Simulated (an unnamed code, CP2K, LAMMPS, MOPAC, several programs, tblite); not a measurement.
**Many methods on one cell: CdHg₃Te₄ (ordering on zincblende)**

An ordered 8-atom cell of CdHg₃Te₄ on the zincblende lattice (I-42m), relaxed with r2SCAN in the unnamed code, was computed with several methods. The symmetry is I-42m (No. 121, tetragonal); a = 6.569 Å, c = 13.141 Å in the conventional setting, 35.45 Å³ an atom. Cd is surrounded by 4 Te at 2.84 Å; Te is surrounded by 1 Cd at 2.84 Å and 3 Hg at 2.85 Å; Hg is surrounded by 4 Te at 2.85 Å. The calculation is spin-unpolarised, and the structure need not be a phase that has been made.

```
CELL_PARAMETERS angstrom
-3.28471 3.28471 6.57074
3.28471 -3.28471 6.57074
3.28471 3.28471 -6.57074
ATOMIC_POSITIONS crystal
Cd 0.00000 0.00000 0.00000
Te 0.37439 0.37439 0.49923
Hg 0.75000 0.25000 0.50000
Te 0.12484 0.62561 0.00000
Hg 0.50000 0.50000 0.00000
Te 0.87516 0.87516 0.50077
Hg 0.25000 0.75000 0.50000
Te 0.62561 0.12484 0.00000
```

Gaps and times are for a single point on this cell; volume and bulk modulus come from each method's own relaxation or energy curve at fixed shape, which is too stiff where a cell has free coordinates or axes. Times are rough, from shared hosts (Intel Xeon 6975P-C), and each method has its own mesh and cell size. A double dagger marks a value from a curve with shape and coordinates held. PM6 (MOPAC): levels, charges or heat of formation failed a check of plausibility, so no values are given. A star marks a curve whose lowest point is an end point. PM6 (MOPAC), PM7 (MOPAC), GFN1-xTB (tblite), GFN2-xTB (tblite) treat a cluster of cells at its zone centre, which samples few k points: where these miss a band edge, the gap comes out too large for that reason alone. Gaps from k meshes are read at a limited set of points (mesh, symmetry points, PBE's band edges), so each method's own least gap may be somewhat smaller. Force fields have no electrons; where one was fitted to this phase, its volume and modulus reflect the fit. xTB and the PM methods were fitted mostly to molecules, and can miss a solid's gap by electronvolts. Minimal bases can be far off for gaps. d marks a direct gap, i an indirect one (no mark: not told apart), a dash a value that wasn't computed or didn't pass its checks.

```json
{"method": "CdTeZnSeHgS0.sw (LAMMPS)", "kind": "force field", "gap (eV)": "–", "own volume (Å³/atom)": "33.77", "bulk modulus (GPa)": "42‡", "atoms computed": "8", "processor time": "–"}
{"method": "PM7 (MOPAC)", "kind": "semi-empirical", "gap (eV)": "6.37", "own volume (Å³/atom)": "31.70*‡", "bulk modulus (GPa)": "–", "atoms computed": "64", "processor time": "–"}
{"method": "PM6 (MOPAC)", "kind": "semi-empirical", "gap (eV)": "–", "own volume (Å³/atom)": "–", "bulk modulus (GPa)": "–", "atoms computed": "64", "processor time": "–"}
{"method": "GFN1-xTB (tblite)", "kind": "tight binding", "gap (eV)": "0.18", "own volume (Å³/atom)": "–", "bulk modulus (GPa)": "–", "atoms computed": "64", "processor time": "–"}
{"method": "GFN2-xTB (tblite)", "kind": "tight binding", "gap (eV)": "0.28", "own volume (Å³/atom)": "–", "bulk modulus (GPa)": "–", "atoms computed": "64", "processor time": "–"}
{"method": "light PBE (260 eV, its own mesh)", "kind": "light plane-wave", "gap (eV)": "0", "own volume (Å³/atom)": "–", "bulk modulus (GPa)": "–", "atoms computed": "8", "processor time": "5 s"}
{"method": "PBE/SZV (CP2K)", "kind": "small basis", "gap (eV)": "0", "own volume (Å³/atom)": "38.82*‡", "bulk modulus (GPa)": "–", "atoms computed": "8", "processor time": "–"}
{"method": "PBE", "kind": "semilocal", "gap (eV)": "0", "own volume (Å³/atom)": "36.63", "bulk modulus (GPa)": "34‡", "atoms computed": "8", "processor time": "38 s"}
{"method": "PBE/DZVP (CP2K)", "kind": "small basis", "gap (eV)": "0", "own volume (Å³/atom)": "37.25‡", "bulk modulus (GPa)": "34‡", "atoms computed": "8", "processor time": "–"}
{"method": "r2SCAN", "kind": "semilocal", "gap (eV)": "0", "own volume (Å³/atom)": "35.45", "bulk modulus (GPa)": "40‡", "atoms computed": "8", "processor time": "76 s"}
```

Volumes against r2SCAN's: CdTeZnSeHgS0.sw (LAMMPS) -4.7 %, PBE +3.3 %.

With PBE and r2SCAN the bands overlap or touch, or nearly. Semilocal functionals can close a real gap, so this doesn't show a metal; small gaps of other methods may in turn close between the points read or with spin-orbit coupling, and the solid may be a semimetal.

Spin-orbit coupling is left out; in compounds of Pb, Bi, Tl or Hg it can lower a gap by up to about 1 eV, split its edges or invert the bands.
